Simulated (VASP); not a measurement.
Write the native input for VASP 6.6.1 that does the following.

```yaml
Task: single point
Functional: PBE
Potentials_or_basis: VASP PAW PBE potentials, release 64 (Be, Te)
Cutoff: 520 eV
k_mesh: 3 × 3 × 5, shifted
Occupations: fermi-dirac, width 0.1 eV
Spin: no spin polarisation
Dipole_correction: no
Further_INCAR_settings: ALGO = Fast; EDIFF = 1e-07; NBANDS = 26
```

The structure of BeTe lies in POSCAR:

```
BeTe
1.0
   -2.8070690000      5.5744540000      2.7430920000
    2.8170950000     -2.8872420000      5.6962400000
    2.8009960000      2.8015810000     -0.0347810000
Be Te
4 4
Direct
    0.0135540000      0.0191630000      0.9600980000
    0.9982310000      0.4954700000      0.4905380000
    0.4938080000      0.7521920000      0.7637010000
    0.5115830000      0.2648620000      0.2538080000
    0.1184420000      0.2013170000      0.4085880000
    0.1172700000      0.6894850000      0.9389200000
    0.6239480000      0.9219500000      0.1818980000
    0.6270220000      0.4482450000      0.6700660000
```

The cell was built by a generator and needn't be a form met in nature.

One way to write it, as run:

INCAR

```
SYSTEM = BeTe
PREC     = Accurate       ! precision mode
ENCUT    = 520            ! plane-wave cutoff, eV
EDIFF    = 1E-7           ! SCF threshold, eV
ISMEAR   = -1             ! smearing method
SIGMA    = 0.1            ! smearing width, eV
LREAL    = .False.        ! projectors in reciprocal space
LASPH    = .True.         ! aspherical terms in the spheres
NELM     = 80             ! most SCF steps
ALGO     = Fast           ! electronic algorithm
ISIF     = 2              ! what is computed and relaxed
LWAVE    = .False.        ! write WAVECAR
LCHARG   = .False.        ! write CHGCAR
GGA      = PE             ! functional
NBANDS   = 26             ! bands
```

KPOINTS

```
Automatic mesh
0
Gamma
  3 3 5
  0.5 0.5 0
```

Potentials or basis: VASP PAW PBE potentials, release 64 (Be, Te).

The run is started by

```sh
$ cat potpaw_PBE.64/Be/POTCAR potpaw_PBE.64/Te/POTCAR > POTCAR
$ mpirun -np 1 vasp_std > vasp.out
```

It gave:

* Pressure: 2.0 GPa
* Largest force: 1.485 eV/Å
* Band gap on the k mesh: 2.13 eV, indirect (least direct gap 2.57 eV)

Caveat: spin-orbit coupling is left out, which moves the levels of the heavy elements; forces of over 1 eV/Å show positions far from the minimum, so gaps and moduli don't describe the material at rest.

Run time: 88 s on 1 thread of Intel(R) Xeon(R) 6975P-C (Granite Rapids), on a shared host, peak memory 0.33 GiB.
